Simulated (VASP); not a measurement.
# MgO: deformation potentials

MgO, Fm-3m (no. 225), 2 atoms in the cell. LDA, deformation potentials by finite strains; PAW potentials Mg, O (LDA set).

Variation: hydrostatic, xx deformation; Step (strain; for the hydrostatic kind the relative change of volume): 0.01; Strains: hydrostatic, xx.

## Input

INCAR.step1:
```
SYSTEM = MgO
PREC = Accurate ; ENCUT = 520
EDIFF = 1E-8 ; LREAL = .False.
LASPH = .True. ; LWAVE = .False.
LCHARG = .False. ; ALGO = Normal
NELM = 100 ; ISMEAR = 0
SIGMA = 0.01 ; EFERMI = MIDGAP
GGA = CA ; IBRION = 2
ISIF = 3 ; NSW = 60
EDIFFG = -0.001
```

INCAR.step2, as INCAR.step1 but for:
```
- IBRION = 2
- ISIF = 3
- NSW = 60
- EDIFFG = -0.001
+ ISYM = 0
+ NBANDS = 12
```

INCAR.step3, as INCAR.step2 but for:
```
- ISYM = 0
+ ICORELEVEL = 1
```

INCAR.step5, as INCAR.step3 but for:
```
- ICORELEVEL = 1
- NBANDS = 12
+ IBRION = 2
+ ISIF = 2
+ NSW = 40
+ EDIFFG = -0.001
```

KPOINTS.step1:
```
k-points
0
Gamma
  12 12 12
```

KPOINTS.step2:
```
k-points
0
Gamma
  14 14 14
```

KPOINTS.step3:
```
k-points
0
Gamma
  9 9 9
```

KPOINTS_OPT:
```
Gamma, valence top, conduction bottom
3
Reciprocal
 0.0000000000  0.0000000000  0.0000000000 1
 0.0000000000  0.0000000000  0.0000000000 1
 0.0000000000  0.0000000000  0.0000000000 1
```

POSCAR.step1:
```
MgO
1.0
    0.0000000000      2.0970013927      2.0970013927
    2.0970013927      0.0000000000      2.0970013927
    2.0970013927      2.0970013927      0.0000000000
Mg O
1 1
Direct
    0.0000000000      0.0000000000      0.0000000000
    0.5000000000      0.5000000000      0.5000000000
```

POSCAR.step2:
```
Mg O
 1.0000000000000000
    -0.0000000000000000    2.0728872498853379    2.0728872498853379
     2.0728872498853379   -0.0000000000000000    2.0728872498853379
     2.0728872498853379    2.0728872498853379    0.0000000000000000
 Mg  O
   1   1
Direct
  0.0000000000000000  0.0000000000000000 -0.0000000000000000
  0.5000000000000000  0.5000000000000000  0.5000000000000000
```

POSCAR.step3:
```
Mg O
 1.0000000000000000
    -0.0000000000000000    2.0659891289743859    2.0659891289743859
     2.0659891289743859   -0.0000000000000000    2.0659891289743859
     2.0659891289743859    2.0659891289743859    0.0000000000000000
 Mg  O
   1   1
Direct
  0.0000000000000000  0.0000000000000000 -0.0000000000000000
  0.5000000000000000  0.5000000000000000  0.5000000000000000
```

POSCAR.step4:
```
Mg O
 1.0000000000000000
    -0.0000000000000000    2.0798084028981698    2.0798084028981698
     2.0798084028981698   -0.0000000000000000    2.0798084028981698
     2.0798084028981698    2.0798084028981698    0.0000000000000000
 Mg  O
   1   1
Direct
  0.0000000000000000  0.0000000000000000 -0.0000000000000000
  0.5000000000000000  0.5000000000000000  0.5000000000000000
```

POSCAR.step5:
```
Mg O
 1.0000000000000000
     0.0000000000000000    2.0728872498853379    2.0728872498853379
     2.0521583773864847    0.0000000000000000    2.0728872498853379
     2.0521583773864847    2.0728872498853379    0.0000000000000000
 Mg  O
   1   1
Direct
  0.0000000000000000  0.0000000000000000  0.0000000000000000
  0.5000000000000000  0.5000000000000000  0.5000000000000000
```

POSCAR.step6:
```
Mg O
   1.00000000000000
     0.0000000000000000    2.0728872498853379    2.0728872498853379
     2.0521583773864847    0.0000000000000000    2.0728872498853379
     2.0521583773864847    2.0728872498853379    0.0000000000000000
  Mg              O
     1     1
Direct
     0.0000000000000000    0.0000000000000000    0.0000000000000000
     0.5000000000000000    0.5000000000000000    0.5000000000000000
```

POSCAR.step7:
```
Mg O
 1.0000000000000000
     0.0000000000000000    2.0728872498853379    2.0728872498853379
     2.0936161223841911    0.0000000000000000    2.0728872498853379
     2.0936161223841911    2.0728872498853379    0.0000000000000000
 Mg  O
   1   1
Direct
  0.0000000000000000  0.0000000000000000 -0.0000000000000000
  0.5000000000000000  0.4999999999999998  0.5000000000000000
```

POSCAR.step8:
```
Mg O
   1.00000000000000
     0.0000000000000000    2.0728872498853379    2.0728872498853379
     2.0936161223841911    0.0000000000000000    2.0728872498853379
     2.0936161223841911    2.0728872498853379    0.0000000000000000
  Mg              O
     1     1
Direct
     0.0000000000000000    0.0000000000000000    0.0000000000000000
     0.5000000000000000    0.5000000000000000    0.5000000000000000
```

Commands (each step's output is kept before the next begins):
```
cat potpaw_LDA.64/Mg/POTCAR potpaw_LDA.64/O/POTCAR > POTCAR
cp INCAR.step1 INCAR
cp KPOINTS.step1 KPOINTS
cp POSCAR.step1 POSCAR
mpirun -np 2 vasp_std > vasp.out
cp CONTCAR POSCAR
cp INCAR.step2 INCAR
cp KPOINTS.step2 KPOINTS
cp POSCAR.step2 POSCAR
mpirun -np 2 vasp_std > vasp.out
cp INCAR.step3 INCAR
cp KPOINTS.step3 KPOINTS
cp POSCAR.step3 POSCAR
mpirun -np 2 vasp_std > vasp.out
cp POSCAR.step4 POSCAR
mpirun -np 2 vasp_std > vasp.out
cp INCAR.step5 INCAR
cp POSCAR.step5 POSCAR
mpirun -np 2 vasp_std > vasp.out
cp INCAR.step3 INCAR
cp POSCAR.step6 POSCAR
mpirun -np 2 vasp_std > vasp.out
cp INCAR.step5 INCAR
cp POSCAR.step7 POSCAR
mpirun -np 2 vasp_std > vasp.out
cp INCAR.step3 INCAR
cp POSCAR.step8 POSCAR
mpirun -np 2 vasp_std > vasp.out
```

## Result

- Gap deformation potential per relative change of volume (eV): -10.36
- The same for the direct gap at Gamma per relative change of volume (eV): -10.36
- Gap deformation potential per strain xx, mean over the states that are equal without strain (eV): -10.36

Shift of the valence top, mean over its states that are equal at rest, against the deepest core levels (eV):

| k point | per relative change of volume | per strain xx |
|---|---|---|
| 0.000 0.000 0.000 | 4.30 | 4.32 |

Shift of the conduction bottom, mean over its states that are equal at rest, against the deepest core levels (eV):

| k point | per relative change of volume | per strain xx |
|---|---|---|
| 0.000 0.000 0.000 | -6.05 | -6.04 |

Limits: Shifts of single edges take the deepest core levels as the reference, which a strain moves a little too.

VASP 6.6.1 took 212 s on 2 cores (Intel Xeon Platinum 8175M @ 2.50GHz (Skylake/Cascade Lake)), a shared host.
